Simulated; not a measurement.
Zn2C3: rattling a relaxed structure

These are results of DFT PBE, scalar-relativistic, plane waves, PAW, not measurements. Plane waves to 420 eV, a k mesh through Γ of 18×18×6 on the computed 5-atom cell and Gaussian smearing (0.10 eV); no spin polarisation.

The cell below (5 atoms, P-3m1 (No. 164)) is relaxed within its symmetry. It is a trial structure, and others of Zn2C3 can lie lower.

```xyz
5
Lattice="2.6761 0.0000 0.0000 -1.3381 2.3176 0.0000 0.0000 0.0000 7.6079" Properties=species:S:1:pos:R:3 pbc="T T T"
Zn    0.0000    1.5451    1.4968
Zn    1.3381    0.7725    6.1111
C     0.0000    0.0000    0.0000
C     0.0000    1.5451    3.6314
C     1.3381    0.7725    3.9765
```

For the test it was strained at random by about 1.5 %, the atoms were moved at random (σ = 0.10 Å), and all was relaxed without symmetry on a coarse k mesh with 0.1 eV smearing.

For metals, differences of a few meV/atom aren't resolved.

Task: Is the structure stable against such a distortion?

Result: It returns to P-3m1 (No. 164), within 1 meV/atom of the start's energy. So it is a local minimum, stable against the distortions that fit this cell and this draw; softer or longer ones aren't excluded.

Cost: 3 runs of about 6.3 core-minutes in all, on Arm Neoverse V2 (shared hosts).